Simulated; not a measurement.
## What DFT gives for FeCuSO

```yaml
crystal:
  lattice:
    - [3.75387, -0.00285, -0.00884]
    - [-0.00285, 3.80672, 0.00803]
    - [-0.01998, 0.01816, 8.54342]
  atoms:
    - { symbol: Cu, position: [0.75918, 0.29939, 0.50081] }
    - { symbol: Cu, position: [0.26069, 0.76885, 0.50690] }
    - { symbol: O, position: [0.26088, 0.25254, 0.31671] }
    - { symbol: S, position: [0.79419, 0.72076, 0.66517] }
    - { symbol: Fe, position: [0.22179, 0.72828, 0.97693] }
    - { symbol: Fe, position: [0.75932, 0.24991, 0.97895] }
    - { symbol: O, position: [0.23889, 0.25705, 0.93236] }
    - { symbol: S, position: [0.73774, 0.69933, 0.06171] }
```

Method: PBEsol, spin-orbit coupling; PAW, plane waves to 420 eV, 5×5×2 (shifted by 0, 0.5, 0 steps) mesh, fermi-dirac occupations (width 0.1 eV), atoms fixed.

Magnetic state (reached from a saved solution, and it need not be the lowest): O3 along (0.19, 0.26, 0.95), Fe5 along (0.18, 0.29, 0.94), Fe6 along (0.15, 0.26, 0.95).

How large are the moments?

O3 0.48, Fe5 1.88, Fe6 1.80 μB of spin moment in Bader basins; net size 4.69 μB a cell.

Is there a gap?

It is a metal, with about 8.8 states/eV a cell as the mean within 0.25 eV of the Fermi level, mostly Fe d (39 %), O p (22 %) and Cu d (18 %).

How is the charge shared?

Bader charges in e: Fe +0.94, Cu +0.54, S -0.61 to -0.45, O -1.03 to -0.84. In the mean Fe gives up most and O takes most.

Which atom feels the largest force, and which way?

The largest is on S8: 7.99 eV/Å, components (-1.72, 5.16, 5.85). It makes 152° with the line to a nearest neighbour, Fe6 at 1.86 Å, pointing away from it.

What does the stress say?

The pressure is 1.4 GPa (compression positive), so with the atoms held at these fractions the cell would first expand; the forces are large, so a full relaxation may end otherwise. The principal stresses -8.6, 2.7, 10.2 GPa differ, so its shape would change too.

Origin: a cell with a point defect, so it need not be a known compound. Caveats: semilocal functionals often miss the gap of such magnets; the k mesh is coarse if the cell is a metal; atoms or cell far from equilibrium; the SCF threshold is loose for a stress.

Time and hardware: the run behind this (8 atoms in its input) took 2 min on 4 threads (processor not recorded). The program was a development build.
